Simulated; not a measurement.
All numbers below come from DFT PBE, scalar-relativistic, plane waves, PAW. Settings: cutoff 420 eV, Γ-centred meshes spaced at most about 0.3 Å⁻¹, and about 0.25 Å⁻¹ or finer for metals (2π included), Gaussian smearing. No spin polarisation.

Energies over the elements count from the elements' standard structures at the same level, with no fitted energy shifts.

All energies are static (0 K, no zero-point motion). Only the structures computed here compete, so a lower one can exist. The reference form of As is held partly by dispersion forces, which this level lacks.

A search for GaAs sheets gave 4 distinct relaxed structures. All are two-dimensional sheets, periodic along a and b, with vacuum along c. Coordination counts As atoms around Ga (those within 1.25 times the shortest such distance or 1.15 times the sum of covalent radii). Cells relaxed within their symmetry can be saddle points.

**Question.** What is the best candidate for GaAs?

**Answer.** The one with layer group p-3m1 (No. 72), reached from: GaS type. It has a = 4.027 Å, b = 4.027 Å, γ = 120.0°, thickness 4.24 Å between the outermost nuclei, 3.5 Å²/atom, no gap on the mesh. Ga at height 0.69 Å has 3 As at 2.42 Å; As at height 0.00 Å has 3 Ga at 2.42 Å. Its energy over the elements is +0.02 eV/atom. The formation energy is too near zero to say whether this cell lies below the elements.

```
CELL_PARAMETERS angstrom
4.02667 0.00000 0.00000
-2.01333 3.48720 0.00000
0.00000 0.00000 33.49817
ATOMIC_POSITIONS crystal
Ga 0.00000 0.00000 0.24082
Ga 0.00000 0.00000 0.32638
As 0.33333 0.66667 0.22032
As 0.66667 0.33333 0.34687
```

**Question.** How much higher is the p4/nmm structure with 6.5 Å²/atom and coordination Ga 4 (reached from: random sheet)?

**Answer.** 0.30 eV/atom. It has no gap on its mesh.

**Question.** How much higher is the p-6m2 structure with 7.3 Å²/atom and coordination Ga 3 (reached from: ZnAs type)?

**Answer.** 94 meV/atom. It has no gap on its mesh.
